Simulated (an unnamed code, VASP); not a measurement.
Two plane-wave programs on Mn

```xyz
4
Lattice="3.3348 0.0000 0.0000 -1.6674 2.8880 0.0000 0.0000 0.0000 5.5024" Properties=species:S:1:pos:R:3 pbc="T T T"
Mn    0.0000    1.9253    2.4073
Mn    1.6674    0.9627    5.1585
Mn    1.6674    0.9627    3.0951
Mn    0.0000    1.9253    0.3439
```

Alike in both runs: task relaxation of cell and atoms; functional PBEsol; k mesh 6 × 6 × 4; occupations gaussian, width 0.1 eV; no spin polarisation.

|  | VASP | unnamed code |
| --- | --- | --- |
| version | VASP 6.6.1 | unnamed code |
| potentials or method | VASP PAW PBE potentials, release 64 (Mn_pv) | scalar-relativistic, plane waves, PAW |
| plane-wave cutoff (eV) | 600 | 420 |
| valence electrons in the cell | 52 | 60 |

|  | VASP | unnamed code | unnamed code less VASP |
| --- | --- | --- | --- |
| gap on the k mesh at the Fermi level, each at its own relaxed structure (eV) | none | none | - |
| relaxed volume (Å³/atom) | 14.54 | 13.32 | -1.226 |
| relaxed cell length with the largest relative difference (Å) | 5.655 | 4.706 | -0.9494 |
| energy change over the relaxation (meV/atom) | -70 | -412 | -341.5 |

A gap of «none» marks a metal or a gap that the smearing closes. One of these differences is far larger than is usual between the two programs; its cause wasn't traced. The two sets of potentials don't hold the same shells in valence.

Caveats: the k mesh is coarse (spacing up to 0.36 Å⁻¹), so the values aren't converged; the PAW data sets were made with another functional, which shifts forces and pressure a little (VASP); the run has no spin polarisation. Spin polarisation is off, so any magnetic state and its effect on volume and gap are missing.
